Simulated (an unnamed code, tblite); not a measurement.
# AlGaP2 with GFN2-xTB from a Python script

These are simulated results from tblite 0.8.0, not measurements. The cell was built from a prototype and was relaxed with r2SCAN in plane waves (unnamed code). It may be hypothetical. All runs are without spin polarisation.

The symmetry is R3m (No. 160, trigonal); conventional cell a = 3.865 Å, c = 18.934 Å, 20.41 Å³ an atom. Al has 4 P at 2.37 Å; Ga has 4 P at 2.37 Å; P has 3 Al at 2.37 Å and 1 Ga at 2.37 Å; P has 3 Ga at 2.37 Å and 1 Al at 2.37 Å.

tblite solves periodic systems at the zone centre alone, so the script builds a cluster of 3×3×1 conventional cells (108 atoms), which folds in a coarse mesh of k points.

The script, run.py:

```python
import json
from ase import Atoms
from ase.build import make_supercell
from ase.units import Bohr, GPa, Hartree
from tblite.interface import Calculator

atoms = Atoms(['Al', 'Ga', 'P', 'P'],
              cell=[[1.932547, 1.115756, 6.311331], [-1.932547, 1.115756, 6.311331], [-0.0, -2.231513, 6.311331]],
              scaled_positions=[[1.000186, 0.000186, 0.000186], [0.499888, 0.499888, 0.499888], [0.374905, 0.374905, 0.374905], [0.875021, 0.875021, 0.875021]],
              pbc=True)
cluster = make_supercell(atoms, [[0, 3, -3], [3, -3, 0], [-1, -1, -1]])
calc = Calculator('GFN2-xTB', cluster.numbers, cluster.positions / Bohr, lattice=cluster.cell[:] / Bohr, periodic=cluster.pbc)
calc.set('temperature', 0.02 / Hartree)
calc.set('max-iter', 150)
res = calc.singlepoint()
levels = res.get('orbital-energies') * Hartree
nv = round(res.get('orbital-occupations').sum() / 2)
cells = len(cluster) // len(atoms)
out = {'energy_per_cell': res.get('energy') * Hartree / cells, 'homo': levels[nv - 1], 'lumo': levels[nv],
       'stress': (-res.get('virial') * Hartree / cluster.get_volume() / GPa).tolist(), 'charges': res.get('charges')[:len(atoms)].tolist(), 'electrons': 2 * nv / cells}
json.dump(out, open('results.json', 'w'))
for key, value in out.items():
    print(key, value)
```

Command: `python run.py`.

Output:

```
------------------------------------------------------------
  cycle        total energy    energy error   density error
------------------------------------------------------------
      1     -194.0708050029  -1.9530307E+02   3.8723162E-01
      2     -198.9232078722  -4.8524029E+00   2.5384309E-01
      3     -198.8122507833   1.1095709E-01   3.3795438E-01
      4     -199.4979788488  -6.8572807E-01   2.8390696E-01
      5     -200.3014878317  -8.0350898E-01   1.5190779E-01
      6     -200.4195702912  -1.1808246E-01   8.7070035E-02
      7     -200.4672007182  -4.7630427E-02   4.7522566E-02
      8     -200.4767261812  -9.5254630E-03   1.9343720E-02
      9     -200.4759684505   7.5773065E-04   1.3707801E-02
     10     -200.4769896003  -1.0211497E-03   5.2570206E-03
     11     -200.4787487580  -1.7591577E-03   2.3573850E-03
     12     -200.4790142663  -2.6550827E-04   6.8304930E-04
     13     -200.4790049573   9.3089516E-06   6.9185271E-04
     14     -200.4790150968  -1.0139433E-05   4.5596797E-04
     15     -200.4790350258  -1.9929001E-05   1.7392898E-04
     16     -200.4790349727   5.3069101E-08   7.6492674E-05
     17     -200.4790350564  -8.3723251E-08   5.0640616E-05
     18     -200.4790352353  -1.7882962E-07   2.1063147E-05
     19     -200.4790352377  -2.4763551E-09   6.3812760E-06
------------------------------------------------------------

energy_per_cell -202.04860806099808
homo -9.862953701390191
lumo -7.020205722282047
stress [[5.265644724600327, -3.856233190011513e-06, 8.174490794704793e-07], [-3.856233189399142e-06, 5.26564546402149, 6.462373457497745e-06], [8.174490791395426e-07, 6.462373457562699e-06, 4.722866779282436]]
charges [0.4005611255439171, 0.08712725781339781, -0.18742599526695672, -0.30026150281526126]
electrons 16.0
```

The cycle table is in hartree for the whole cluster, and the lines after it are in eV (the energy for one cell). The printed stress is in GPa and positive in compression, and the pressure is its mean diagonal.

GFN2-xTB gives a gap of 2.84 eV. On the same cell, plane-wave PBE (unnamed code, 8×8×8 k points and the special points) gives a gap of 1.58 eV and r2SCAN a gap of 1.88 eV; on shared hosts these took about 12 and 27 core-seconds on the 4-atom cell. Semilocal gaps usually lie below measured ones. xTB was fitted to molecules, so gaps, charges and pressures of solids can be far off, and the gap also depends on the size of the cluster.

The same script was run on cells scaled at fixed shape and fractional coordinates:

| volume (Å³/atom) | energy (meV/atom) | pressure (GPa, positive in compression) | gap (eV) |
| --- | --- | --- | --- |
| 17.96 | 175.6 | 19.71 | 2.90 |
| 19.19 | 60.0 | 10.99 | 2.91 |
| 20.41 | 0.0 | 5.08 | 2.84 |
| 21.64 | -22.8 | 0.97 | 2.71 |
| 22.86 | -17.9 | -2.19 | 2.18 |

A Birch-Murnaghan fit puts the minimum at 21.99 Å³/atom, 7.7 % above the given cell, with a bulk modulus of 56.1 GPa at fixed shape.

xTB was fitted mostly to molecules, and a small cluster samples few k points, so gaps, pressures and kinks along a curve can be far from a solid's.
